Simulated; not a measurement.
LaCoSi, a known structure type with other elements, at an estimated volume

```
CELL_PARAMETERS angstrom
4.14043 0.00000 0.00000
0.00000 4.14043 0.00000
0.00000 0.00000 6.93823
ATOMIC_POSITIONS crystal
Co 0.00000 0.00000 0.00000
Co 0.50000 0.50000 0.00000
La 0.00000 0.50000 0.33000
La 0.50000 0.00000 0.67000
Si 0.00000 0.50000 0.83000
Si 0.50000 0.00000 0.17000
```

Single point with PBE, no spin polarisation. Cutoff 420 eV, PAW datasets, 8×8×5 Γ-centred k mesh, fermi-dirac filling (width 0.1 eV).

(1) Is there a gap?

(2) Which atom feels the largest force, and which way?

(3) What does the stress say?

(4) Which element gives electrons and which takes them?

Origin: a known structure type with other elements, at an estimated volume, so it need not be a known compound. Caveats: no spin polarisation, so a magnetic state may lie lower; f levels without a U or exact exchange are poorly placed.

Results:

(1) It is a metal, with about 4.3 states/eV a cell as the mean within 0.25 eV of the Fermi level, mostly Co d (57 %) and La d (25 %).

(2) The largest is on La3 (and as large on other atoms): 0.69 eV/Å, components (0.00, 0.00, -0.69). It makes 42° with the line to a nearest neighbour, Co1 at 3.09 Å, pointing towards it.

(3) The pressure is -3.2 GPa (compression positive), so with the atoms held at these fractions the cell would first shrink. The principal stresses -4.2, -4.2, -1.2 GPa differ, so its shape would change too.

(4) Bader charges in e: La +1.11, Co -0.46, Si -0.65. In the mean La gives up most and Si takes most.

Time and hardware: the run behind this (6 atoms in its input) took 45 s of wall time on one thread (processor not recorded). The program was a development build.
